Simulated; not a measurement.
Method: DFT PBE, scalar-relativistic, plane waves, PAW. Settings: cutoff 420 eV, Γ-centred meshes spaced at most about 0.3 Å⁻¹, and about 0.25 Å⁻¹ or finer for metals (2π included), Gaussian smearing. No spin polarisation.

Temperature and zero-point effects are left out.

Two forms of Al₂Cl were relaxed alike.

A.

Space group R-3m:H (No. 166). a = 3.094 Å, b = 3.094 Å, c = 20.068 Å, α = 90.00°, β = 90.00°, γ = 120.00°
```
atom  site  symmetry       x       y       z
  Al    6c        3m  0.0000  0.0000  0.7743
  Cl    3a       -3m  0.0000  0.0000  0.0000
```

B.

Space group P4_2/nmc:1 (No. 137). a = 3.519 Å, b = 3.519 Å, c = 10.496 Å, α = 90.00°, β = 90.00°, γ = 90.00°
| atom | site | symmetry | x | y | z |
| --- | --- | --- | --- | --- | --- |
| Al | 4d | 2mm. | 0.0000 | 0.5000 | 0.1964 |
| Cl | 2a | -4m2 | 0.0000 | 0.0000 | 0.0000 |

Question: Which is lower in energy, and by how much?

Answer: B is lower, by 43 meV/atom. A has space group R-3m (No. 166), 18.5 Å³/atom and no gap on its mesh; B has space group P4_2/nmc (No. 137), 21.7 Å³/atom and no gap. Counting Cl atoms around Al (those within 1.25 times the shortest such distance or 1.15 times the sum of covalent radii; the shortest distance is added where it is long for a bond), A has Al 3 from 2.8 Å and B has Al 2 from 2.7 Å. The lower one is the more open, so pressure narrows the difference. In A, Al is surrounded by 3 Cl at 2.80 Å and 9 Al at 2.97–3.09 Å; Cl is surrounded by 6 Al at 2.80 Å and 6 Cl at 3.09 Å. In B, Al is surrounded by 2 Cl at 2.71 Å and 4 Al at 2.73 Å; Cl has 4 Al at 2.71 Å. Both come from invented guesses. The lowest form computed isn't among them: it has space group P4/nmm (No. 129), 20.1 Å³/atom and lies 125 meV/atom below the best shown.

In R-3m an odd number of electrons in the primitive cell allows no gap without spin; a larger cell or a magnetic state could open one. Cells relaxed within their symmetry can be saddle points. Some candidate types were left out of the draw beforehand, so a known form may be missing.
